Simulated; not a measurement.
input.yaml

```yaml
crystal:
  lattice:
    - [0.0, 3.2277460742, 3.2277460742]
    - [3.2277460742, 0.0, 3.2277460742]
    - [3.2277460742, 3.2277460742, 0.0]
  atoms:
    - { symbol: Sn, position: [0.5, 0.5, 0.5] }
    - { symbol: Sn, position: [0.75, 0.75, 0.75] }
hamiltonian:
  xc: pbesol
  pseudopotentials:
    kind: paw
    paw:
      Sn: "pseudopotentials/Sn.paw"
basis:
  ecutwfc: 420
  fft_grid_basis: typed
kpoints:
  mp_grid: { grid: [14, 14, 14], shift: [0, 0, 0] }
magnetization:
  spin_polarized: false
scf:
  occupations: { method: fermi_dirac, width: 0.1 }
output:
  stress: true
```

and its output:

```
Warning: the record states the generating functional pbe (its physics header spells it `PBE`), which answers neither for hamiltonian.xc's functional nor for the pbesol family's — results may be inconsistent (PPs are generated against a specific XC)
Engine: dft, aarch64-unknown-linux-gnu
Pseudopotentials: kind: paw
Pseudopotential: Sn, paw, valence charge 14, recommended cutoff 420 eV (normal) 
Functional definition: PBEsol
  exchange = pbesol_x
  correlation = pbesol_c
Crystal: 2 atoms, lattice volume = 67.256 Å³
Basis set: ecut = 420 eV, 1363 PW (Γ)
Bands: 18, of which v1, the nominal top of the filled ones, is band 14 counted from 1 (13 counted from 0)
Symmetry: 48 space group operations
Space group: Fd-3m (ITA 227), of the structure as read, at distance tolerance 4.1e-5 Å
k-points: 104 of 2744
Non-local potential: Sn, projectors of the file, l = 0: 2, l = 1: 2, l = 2: 2, l = 3: 2
PAW form: soft (Blöchl's): semilocal exchange-correlation on the pseudo side does not see the compensation charge
PAW frozen core: Sn, regenerated for the run's functional, and the local potential with it (the file was generated under x = pbe(κ = 0.804, μ = 0.2195149727645171), c = pbe(β = 0.06672455060314922))
PAW one-centre angular grid: Sn, 590 points (default); XC on 64 Gauss nodes
Initial density: superposition of atomic densities (neutral atoms: chi_scale 0, normalization atom), corrected by the library's trained network
Initial wavefunctions: pseudopotential atomic-orbital guess
Functional: x = pbesol(κ = 0.804, μ = 0.12345679012345678), c = pbesol(β = 0.046)
SCF iter   1: F=—  HF=-11899.498167 eV  |F-HF|=—  |Δ(HF+E_count)|=         —  Δρ=2.55e-3  dr2=4.07e-3  ethr=1.77e-3  ⟨swp⟩=5.8  Hψ=9929  notcnv=0
SCF iter   2: F=—  HF=-11899.495702 eV  |F-HF|=—  |Δ(HF+E_count)|=   2.47e-3  Δρ=1.49e-3  dr2=1.87e-3  ethr=1.45e-5  ⟨swp⟩=1.7  Hψ=3364  notcnv=0
SCF iter   3: F=—  HF=-11899.495569 eV  |F-HF|=—  |Δ(HF+E_count)|=   1.32e-4  Δρ=4.81e-4  dr2=2.54e-4  ethr=6.67e-6  ⟨swp⟩=2.0  Hψ=3332  notcnv=0
SCF iter   4: F=—  HF=-11899.495672 eV  |F-HF|=—  |Δ(HF+E_count)|=   1.03e-4  Δρ=4.32e-4  dr2=1.58e-4  ethr=9.08e-7  ⟨swp⟩=2.0  Hψ=3329  notcnv=0
SCF iter   5: F=—  HF=-11899.495652 eV  |F-HF|=—  |Δ(HF+E_count)|=   2.04e-5  Δρ=1.02e-4  dr2=4.15e-6  ethr=5.63e-7  ⟨swp⟩=2.0  Hψ=3333  notcnv=0
SCF iter   6: F=—  HF=-11899.495655 eV  |F-HF|=—  |Δ(HF+E_count)|=   3.29e-6  Δρ=1.45e-5  dr2=1.26e-7  ethr=1.48e-8  ⟨swp⟩=2.0  Hψ=3355  notcnv=0
SCF iter   7: F=-11899.495655 eV  HF=-11899.495655 eV  |F-HF|=1.29e-8  |Δ(HF+E_count)|=   2.32e-7  Δρ=3.00e-6  dr2=5.66e-9  ethr=3.57e-10  ⟨swp⟩=4.9  Hψ=5818  notcnv=0
SCF 1 converged in 7 iterations: F = -11899.495655 eV  dr2 = 5.66e-9
SCF converged after 7 iterations
Free energy (F): -11899.495655 eV
Harris-Foulkes:  -11899.495655 eV  (|F-HF|=1.29e-8)
Internal energy: -11899.491326 eV  (E = F + TS)
E sigma→0 (E₀):  -11899.493491 eV
Entropy (-TS):   -0.004330 eV (-2.165 meV/atom)
Fermi energy:    7.930149 eV
--- Per-component energies (eV) ---
  E_band       = -246.402833
  E_kinetic    = 376.084510
  E_local      = -2284.932030  (includes V_loc(G=0)·N_el)
  E_nonlocal   = -60.296316
  E_hartree    = 1315.227791
  E_xc         = -757.782770
  E_vxc        = -193.231929  (∫ρ·V_xc dr)
  E_paw        = -8133.262975  (= ΣΔE_a)
  E_vpaw       = -714.485792  (= ΣTr[D̂ρ^β])
  E_aug_tail   = -0.000001  (compensation charges beyond the density's cutoff)
  E_ewald      = -2355.099215
  E_core_change = 0.569680  (= ΣΔE_core)
  E_smearing   = -0.004330  (= −TS)
  E_closure    = -0.000000  (closes the sum)
  Σ components = -11899.495655   (vs F -11899.495655, Δ=0.00e0)
--- Stress (GPa, compression-positive) ---
        1.797669      -0.000000      -0.000000
        0.000000       1.797669       0.000000
       -0.000000       0.000000       1.797669
  P = ⅓ Tr σ = 1.7977 GPa (17.977 kbar)
```

A run of the PBEsol equation of state behind this (2 atoms in its input) needed 3.2 s of wall time on 4 threads (processor not recorded). The program was a development build.
